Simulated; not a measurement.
A crystal relaxed with r2SCAN in a PAW code has space group P-6m2 (No. 187) and a = 3.724 Å, c = 9.141 Å.

```
atom  site       x       y       z
  In    1d  0.3333  0.6667  0.5000
  Sc    1c  0.3333  0.6667  0.0000
  Sc    2i  0.6667  0.3333  0.7537
  Xx    2h  0.3333  0.6667  0.7596
  Xx    1e  0.6667  0.3333  0.0000
  Xx    1f  0.6667  0.3333  0.5000
```

The r2SCAN gap is direct at Γ: 1.70 eV. The HSE06 gap is direct at Γ: 2.35 eV. The PBE gap is direct at Γ: 1.34 eV. Meshes: r2SCAN 12×12×4, HSE06 6×6×2, PBE 12×12×4. r2SCAN's ε∞ is 6.4 along x and y, 7.4 along z.

**Question.** Which element is Xx?
A. As
B. P
C. Sb
D. N

**Answer.** D. Xx is N: Sc₃InN₄ as one 8-atom ordering (P-6m2) on the wurtzite lattice (no longer in that coordination). In has 5 N at 2.15–2.37 Å; Sc has 5 N at 2.15–2.20 Å; Sc has 5 N at 2.15–2.32 Å; N has 4 Sc at 2.15–2.20 Å and 1 In at 2.37 Å; N has 5 Sc at 2.15–2.25 Å; N has 3 In at 2.15 Å and 2 Sc at 2.32 Å.

The cell comes from a prototype generator: it can be a known phase or a hypothetical one. Spin polarisation is off.

Spin-orbit coupling is left out, which matters wherever the heavy atoms make up the band edges.

The meshes of the hybrids are coarse, so their gaps aren't converged to the digits shown.

Run times: 7 timed runs behind this (inputs of 8 atoms) took 10 s to 1.9 min of wall time each (median 59 s), on 4 threads of Arm Neoverse V2. For example: PBE band structure, 10 s; r2SCAN single point, 15 s; r2SCAN relaxation, 57 s; PBE relaxation, 59 s; HSE06 single point, 94 s. This isn't a like-for-like benchmark. The hosts were shared, so the times are rough. The program was a development build.
